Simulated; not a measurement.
An input:

```yaml
crystal:
  lattice:
    - [-1.2168857575, 1.2168857575, 1.2168857575]
    - [1.2168857575, -1.2168857575, 1.2168857575]
    - [1.2168857575, 1.2168857575, -1.2168857575]
  atoms:
    - { symbol: Be, position: [0.0, 0.0, 0.0] }
hamiltonian:
  xc: blyp
  pseudopotentials:
    kind: paw
    paw:
      Be: "pseudopotentials/Be.paw"
basis:
  ecutwfc: 420
  fft_grid_basis: typed
kpoints:
  mp_grid: { grid: [20, 20, 20], shift: [0, 0, 0] }
magnetization:
  spin_polarized: false
scf:
  occupations: { method: fermi_dirac, width: 0.1 }
  lower_state_search: "off"
output:
  stress: true
```

and its output:

```
Engine: dft, aarch64-unknown-linux-gnu
Pseudopotentials: kind: paw
Pseudopotential: Be, paw, valence charge 2, recommended cutoff 420 eV (normal) 
Functional definition: BLYP
  parameter beta = 0.0042
  parameter a = 0.04918
  parameter b = 0.132
  parameter c = 0.2533
  parameter d = 0.349
  exchange = b88_x(beta = beta)
  correlation = lyp_c(a = a, b = b, c = c, d = d)
Crystal: 1 atoms, lattice volume = 7.208 Å³
Basis set: ecut = 420 eV, 141 PW (Γ), exchange–correlation on 30×30×30 points (8 copies of the dense FFT grid, shifted against one another)
Bands: 5, of which v1, the nominal top of the filled ones, is band 1 counted from 1 (0 counted from 0)
Symmetry: 48 space group operations
Space group: Im-3m (ITA 229), of the structure as read, at distance tolerance 1.9e-5 Å
k-points: 256 of 8000
Non-local potential: Be, projectors of the file, l = 0: 2, l = 1: 2, l = 2: 1
PAW form: soft (Blöchl's): semilocal exchange-correlation on the pseudo side does not see the compensation charge
PAW frozen core: Be, regenerated for the run's functional, and the local potential with it (the file was generated under x = pbe(κ = 0.804, μ = 0.2195149727645171), c = pbe(β = 0.06672455060314922))
PAW one-centre angular grid: Be, 110 points (default); XC on 64 Gauss nodes
Initial density: superposition of atomic densities (neutral atoms: chi_scale 0, normalization atom), corrected by the library's trained network
Initial wavefunctions: pseudopotential atomic-orbital guess
Functional: x = b88, c = lyp
SCF iter   1: F=—  HF=-92.746237 eV  |F-HF|=—  |Δ(HF+E_count)|=         —  Δρ=2.71e-3  dr2=3.29e-4  ethr=1.77e-3  ⟨swp⟩=4.5  Hψ=11729  notcnv=0
SCF iter   2: F=—  HF=-92.746136 eV  |F-HF|=—  |Δ(HF+E_count)|=   1.01e-4  Δρ=1.33e-3  dr2=7.83e-5  ethr=1.64e-5  ⟨swp⟩=1.0  Hψ=3338  notcnv=0
SCF iter   3: F=—  HF=-92.746100 eV  |F-HF|=—  |Δ(HF+E_count)|=   3.66e-5  Δρ=3.26e-5  dr2=2.28e-8  ethr=3.92e-6  ⟨swp⟩=2.0  Hψ=1623  notcnv=0
iter 4 did not close the SCF: its close was put off for the readings that it lacked (scf_convergence_deferred on its scf_iter line)
SCF iter   4: F=-92.746100 eV  HF=-92.746100 eV  |F-HF|=5.88e-9  |Δ(HF+E_count)|=   1.28e-7  Δρ=7.56e-6  dr2=1.26e-9  ethr=1.14e-9  ⟨swp⟩=2.0  Hψ=1653  notcnv=0
iter 5 did not close the SCF: its close was put off for the readings that it lacked (scf_convergence_deferred on its scf_iter line)
SCF iter   5: F=-92.746100 eV  HF=-92.746100 eV  |F-HF|=5.23e-12  |Δ(HF+E_count)|=   6.81e-9  Δρ=1.98e-7  dr2=7.30e-13  ethr=6.31e-11  ⟨swp⟩=2.0  Hψ=1639  notcnv=0
SCF iter   6: F=-92.746100 eV  HF=-92.746100 eV  |F-HF|=4.26e-14  |Δ(HF+E_count)|=  5.70e-12  Δρ=7.41e-9  dr2=4.88e-16  ethr=1.00e-12  ⟨swp⟩=1.0  Hψ=3279  notcnv=0
SCF 1 converged in 6 iterations: F = -92.746100 eV  dr2 = 4.88e-16
SCF converged after 6 iterations
Free energy (F): -92.746100 eV
Harris-Foulkes:  -92.746100 eV  (|F-HF|=4.26e-14)
Internal energy: -92.742590 eV  (E = F + TS)
E sigma→0 (E₀):  -92.744345 eV
Entropy (-TS):   -0.003510 eV (-3.510 meV/atom)
Fermi energy:    10.342786 eV
--- Per-component energies (eV) ---
  E_band       = 8.399067
  E_kinetic    = 22.501286
  E_local      = 3.020234  (includes V_loc(G=0)·N_el)
  E_nonlocal   = 4.794139
  E_hartree    = 0.020971
  E_xc         = -19.309763
  E_vxc        = -20.258961  (∫ρ·V_xc dr)
  E_paw        = -60.705626  (= ΣΔE_a)
  E_vpaw       = -1.699574  (= ΣTr[D̂ρ^β])
  E_aug_tail   = -0.000001  (compensation charges beyond the density's cutoff)
  E_ewald      = -43.063756
  E_core_change = -0.000075  (= ΣΔE_core)
  E_smearing   = -0.003510  (= −TS)
  E_closure    = 0.000000  (closes the sum)
  Σ components = -92.746100   (vs F -92.746100, Δ=0.00e0)
--- Stress (GPa, compression-positive) ---
       11.527199      -0.000000       0.000000
        0.000000      11.527199       0.000000
       -0.000000      -0.000000      11.527199
  P = ⅓ Tr σ = 11.5272 GPa (115.272 kbar)
```

The BLYP equation of state behind this took 0.6 s (wall time) on 2 threads (processor not recorded). The program was a development build.
